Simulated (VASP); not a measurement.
A run of VASP 6.6.1 is set up as follows.

The input INCAR:

```
SYSTEM = KB6H6
  ALGO = Fast
  EDIFF = 1E-8
  ENCUT = 520
  GGA = PE
  ISIF = 2
  ISMEAR = 0
  LASPH = .TRUE.
  LCHARG = .FALSE.
  LEFG = .TRUE.
  LREAL = Auto
  LWAVE = .FALSE.
  NBANDS = 52
  NELM = 100
  PREC = Accurate
  SIGMA = 0.01
```

The input KPOINTS:

```
k-points
0
G
  4 4 4
  0 0 0
```

POSCAR

```
KB6H6
1.0
    0.0000000000      5.3145000000      5.3145000000
    5.3145000000      0.0000000000      5.3145000000
    5.3145000000      5.3145000000      0.0000000000
K B H
2 12 12
Direct
    0.2500000000      0.2500000000      0.2500000000
    0.7500000000      0.7500000000      0.7500000000
    0.2187416499      0.9477922423      0.0522077577
    0.9477922423      0.2187416499      0.7812583501
    0.7812583501      0.0522077577      0.9477922423
    0.0522077577      0.7812583501      0.2187416499
    0.0522077577      0.2187416499      0.9477922423
    0.7812583501      0.9477922423      0.2187416499
    0.9477922423      0.7812583501      0.0522077577
    0.2187416499      0.0522077577      0.7812583501
    0.9477922423      0.0522077577      0.2187416499
    0.2187416499      0.7812583501      0.9477922423
    0.0522077577      0.9477922423      0.7812583501
    0.7812583501      0.2187416499      0.0522077577
    0.3738973365      0.9084917715      0.0915082285
    0.9084917715      0.3738973365      0.6261026635
    0.6261026635      0.0915082285      0.9084917715
    0.0915082285      0.6261026635      0.3738973365
    0.0915082285      0.3738973365      0.9084917715
    0.6261026635      0.9084917715      0.3738973365
    0.9084917715      0.6261026635      0.0915082285
    0.3738973365      0.0915082285      0.6261026635
    0.9084917715      0.0915082285      0.3738973365
    0.3738973365      0.6261026635      0.9084917715
    0.0915082285      0.9084917715      0.6261026635
    0.6261026635      0.3738973365      0.0915082285
```

Potentials or basis: VASP PAW PBE potentials, release 64 (K_sv, B, H).

Launch:

```sh
$ cat potpaw_PBE.64/K_sv/POTCAR potpaw_PBE.64/B/POTCAR potpaw_PBE.64/H/POTCAR > POTCAR
$ mpirun -np 1 vasp_std > vasp.out
```

(1) What does it give for the band gap on the k mesh?

(2) Estimate the pressure.

(3) Predict the largest force.

## Answers

(1) 5.62 eV, indirect (least direct gap 5.82 eV).

(2) 0.3 GPa.

(3) 0.005 eV/Å.

The VASP run behind this (26 atoms in its input) took 12 min of wall time on one MPI rank of Intel Xeon Platinum 8488C (Sapphire Rapids). The host was shared, so the time is rough.
